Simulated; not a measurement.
Input

```yaml
crystal:
  lattice:
    - [2.8873783554, 0.0, 0.0]
    - [-1.4436891777, 2.5005430062, 0.0]
    - [0.0, 0.0, 9.5266330437]
  atoms:
    - { symbol: Ag, position: [0.3333333333, 0.6666666667, 0.25] }
    - { symbol: Ag, position: [0.6666666667, 0.3333333333, 0.75] }
    - { symbol: Ag, position: [0.0, 0.0, 0.0] }
    - { symbol: Ag, position: [1.0, 1.0, 0.5] }
hamiltonian:
  xc: rpbe
  pseudopotentials:
    kind: paw
    paw:
      Ag: "pseudopotentials/Ag.paw"
basis:
  ecutwfc: 420
  fft_grid_basis: typed
kpoints:
  mp_grid: { grid: [14, 14, 4], shift: [0, 0, 0] }
magnetization:
  spin_polarized: false
scf:
  occupations: { method: fermi_dirac, width: 0.1 }
  lower_state_search: "off"
output:
  stress: true
  write_density: true
  write_potential: true
  elf: true
  volumetric_format: npy
```

Terminal output

```
Engine: dft, aarch64-unknown-linux-gnu
Pseudopotentials: kind: paw
Pseudopotential: Ag, paw, valence charge 19, recommended cutoff 420 eV (normal) 
Functional definition: RPBE
  parameter kappa = 0.804
  parameter beta = 0.06672455060314922
  exchange = rpbe_x(kappa = kappa, mu = beta*pi^2/3)
  correlation = pbe_c(beta = beta)
Crystal: 4 atoms, lattice volume = 68.782 Å³
Basis set: ecut = 420 eV, 1351 PW (Γ)
Bands: 46, of which v1, the nominal top of the filled ones, is band 38 counted from 1 (37 counted from 0)
Symmetry: 24 space group operations
Space group: P63/mmc (ITA 194), of the structure as read, at distance tolerance 4.1e-5 Å
k-points: 72 of 784
Non-local potential: Ag, projectors of the file, l = 0: 3, l = 1: 2, l = 2: 2, l = 3: 1
PAW form: soft (Blöchl's): semilocal exchange-correlation on the pseudo side does not see the compensation charge
PAW frozen core: Ag, regenerated for the run's functional, and the local potential with it (the file was generated under x = pbe(κ = 0.804, μ = 0.2195149727645171), c = pbe(β = 0.06672455060314922))
PAW one-centre angular grid: Ag, 590 points (default); XC on 64 Gauss nodes
Initial density: superposition of atomic densities (neutral atoms: chi_scale 0, normalization atom), corrected by the library's trained network
Initial wavefunctions: pseudopotential atomic-orbital guess
Functional: x = rpbe, c = pbe(β = 0.06672455060314922)
SCF iter   1: F=—  HF=-30394.045353 eV  |F-HF|=—  |Δ(HF+E_count)|=         —  Δρ=5.58e-3  dr2=1.92e-2  ethr=1.77e-3  ⟨swp⟩=5.4  Hψ=10560  notcnv=0  defer=82
SCF iter   2: F=—  HF=-30394.042302 eV  |F-HF|=—  |Δ(HF+E_count)|=   3.05e-3  Δρ=1.82e-3  dr2=1.71e-3  ethr=2.52e-5  ⟨swp⟩=2.6  Hψ=5878  notcnv=0  defer=91
SCF iter   3: F=—  HF=-30394.042163 eV  |F-HF|=—  |Δ(HF+E_count)|=   1.39e-4  Δρ=7.19e-4  dr2=1.71e-4  ethr=2.25e-6  ⟨swp⟩=2.4  Hψ=4378  notcnv=0  defer=91
SCF iter   4: F=—  HF=-30394.042208 eV  |F-HF|=—  |Δ(HF+E_count)|=   4.58e-5  Δρ=8.89e-5  dr2=3.77e-6  ethr=2.25e-7  ⟨swp⟩=2.1  Hψ=4980  notcnv=0  defer=91
SCF iter   5: F=—  HF=-30394.042195 eV  |F-HF|=—  |Δ(HF+E_count)|=   1.31e-5  Δρ=2.24e-5  dr2=6.38e-7  ethr=4.96e-9  ⟨swp⟩=2.1  Hψ=5651  notcnv=0  defer=91
SCF iter   6: F=-30394.042195 eV  HF=-30394.042195 eV  |F-HF|=6.43e-8  |Δ(HF+E_count)|=   8.20e-8  Δρ=1.23e-5  dr2=9.62e-8  ethr=1.32e-10  ⟨swp⟩=10.5  Hψ=22076  notcnv=0
SCF 1 converged in 6 iterations: F = -30394.042195 eV  dr2 = 9.62e-8
SCF converged after 6 iterations
Free energy (F): -30394.042195 eV
Harris-Foulkes:  -30394.042195 eV  (|F-HF|=6.43e-8)
Internal energy: -30394.003987 eV  (E = F + TS)
E sigma→0 (E₀):  -30394.023091 eV
Entropy (-TS):   -0.038208 eV (-9.552 meV/atom)
Fermi energy:    17.297624 eV
--- Per-component energies (eV) ---
  E_band       = -939.514438
  E_kinetic    = 2110.404753
  E_local      = -8829.992745  (includes V_loc(G=0)·N_el)
  E_nonlocal   = 315.910162
  E_hartree    = 4024.346286
  E_xc         = -741.159555
  E_vxc        = -940.255336  (∫ρ·V_xc dr)
  E_paw        = -15639.612569  (= ΣΔE_a)
  E_vpaw       = -1644.265910  (= ΣTr[D̂ρ^β])
  E_aug_tail   = 0.001371  (compensation charges beyond the density's cutoff)
  E_ewald      = -11633.459153
  E_core_change = -0.442538  (= ΣΔE_core)
  E_smearing   = -0.038208  (= −TS)
  E_closure    = -0.000000  (closes the sum)
  Σ components = -30394.042195   (vs F -30394.042195, Δ=0.00e0)
--- Stress (GPa, compression-positive) ---
        8.473983       0.000000      -0.000000
       -0.000000       8.473983      -0.000000
       -0.000000      -0.000000       7.052396
  P = ⅓ Tr σ = 8.0001 GPa (80.001 kbar)
--- Band table (eV; the first three rows and the last of 72) ---
  k-point 0: bands = ["-74.6503", "-74.6452", "-74.6383", "-74.6332", "-38.2025", "-38.1293", "-38.1233", "-38.0691", "-38.0691", "-38.0609", "-38.0609", "-38.0536", "-38.0536", "-38.0494", "-38.0454", "-38.0454", "9.6268", "10.9620", "10.9633", "10.9667", "12.4928", "12.5329", "12.5329", "12.5439", "12.5439", "12.7379", "12.7379", "12.7729", "12.7741", "12.7741", "12.7785", "13.3790", "13.3790", "13.7009", "13.7009", "13.8941", "13.8941", "14.2776", "14.2776", "16.8715", "20.7617", "28.1729", "28.1950", "32.7259", "32.9132", "33.7904"]
  k-point 1: bands = ["-74.6498", "-74.6463", "-74.6371", "-74.6337", "-38.1967", "-38.1556", "-38.0968", "-38.0683", "-38.0683", "-38.0629", "-38.0629", "-38.0553", "-38.0516", "-38.0516", "-38.0462", "-38.0462", "9.7462", "10.5670", "10.9867", "11.0810", "12.4433", "12.4689", "12.5537", "12.5537", "12.5680", "12.5680", "12.7058", "12.7058", "12.7391", "12.7391", "13.4239", "13.4239", "13.6221", "13.6340", "13.6340", "13.9804", "13.9804", "14.2353", "14.2353", "16.1383", "21.6940", "25.8316", "30.4872", "32.8135", "32.9573", "33.4407"]
  k-point 2: bands = ["-74.6483", "-74.6483", "-74.6352", "-74.6352", "-38.1802", "-38.1802", "-38.0719", "-38.0719", "-38.0660", "-38.0660", "-38.0660", "-38.0660", "-38.0485", "-38.0485", "-38.0485", "-38.0485", "10.0864", "10.0864", "11.0434", "11.0434", "12.4208", "12.4208", "12.5964", "12.5964", "12.5964", "12.5964", "12.6763", "12.6763", "12.6763", "12.6763", "13.5247", "13.5247", "13.5247", "13.5247", "14.1226", "14.1226", "14.1226", "14.1226", "14.8318", "14.8318", "23.6011", "23.6011", "32.3885", "32.3885", "32.9694", "32.9694"]
  k-point 71: bands = ["-74.6323", "-74.6323", "-74.6253", "-74.6253", "-38.1737", "-38.1737", "-38.1628", "-38.1628", "-38.1466", "-38.1466", "-38.1314", "-38.1314", "-38.0960", "-38.0960", "-38.0876", "-38.0876", "11.5414", "11.5414", "11.8314", "11.8314", "12.0234", "12.0234", "12.2345", "12.2345", "12.6705", "12.6705", "12.6821", "12.6821", "13.2511", "13.2511", "13.6136", "13.6136", "14.1457", "14.1457", "14.2974", "14.2974", "20.1971", "20.1971", "20.5837", "20.5837", "22.2163", "22.2163", "23.7968", "23.7968", "24.6926", "24.6926"]
```

Command:

```sh
dft run input.yaml --threads 2 --pin off --max-ram 5120MiB --backend cpu --events-out ev --progress --plain --runs-dir out
```

On 2 threads of Arm Neoverse V2 (shared host) this took about 5.7 s of wall time and 11 s of CPU time.
